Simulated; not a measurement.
Theory: DFT PBE, scalar-relativistic, plane waves, PAW. Settings: cutoff 420 eV, Γ-centred meshes spaced at most about 0.3 Å⁻¹ (2π included), Gaussian smearing. No spin polarisation.

All energies are static (0 K, no zero-point motion).

Task: Order these relaxed structures of ScI₃ by energy, lowest first, with the energy over the lowest of them.
A.

```xyz
4
Lattice="5.5307 0.0000 0.0000 0.0000 5.5307 0.0000 0.0000 0.0000 7.3786" Properties=species:S:1:pos:R:3 pbc="T T T"
Sc    2.7653    2.7653    6.6796
I     2.7653    0.0000    0.1706
I     2.7653    2.7653    4.0479
I     0.0000    2.7653    0.1706
```

B.

```xyz
4
Lattice="0.0000 3.9531 3.9531 3.9531 0.0000 3.9531 3.9531 3.9531 0.0000" Properties=species:S:1:pos:R:3 pbc="T T T"
Sc    0.0000    0.0000    0.0000
I     1.9766    1.9766    1.9766
I     5.9297    5.9297    5.9297
I     3.9531    3.9531    3.9531
```

Result: A (0 meV/atom), B (729 meV/atom). Forms: A P4mm; B BiF3 (D0_3) type, Fm-3m. Counting I atoms around Sc (those within 1.25 times the shortest such distance or 1.15 times the sum of covalent radii; a plus sign parts nearer from farther groups): A has Sc 1+4; B has Sc 8+6. Origin: A, invented, then shaken at random and relaxed again; B, invented.

No dispersion correction is applied, so the spacing and binding between layers, chains or molecules are poorly described (P4mm), and this can change margins and order among such cells. These runs have no spin–orbit coupling, which can matter for I. Cells relaxed within their symmetry can be saddle points. Some candidate types were left out of the draw beforehand, so a known form may be missing.
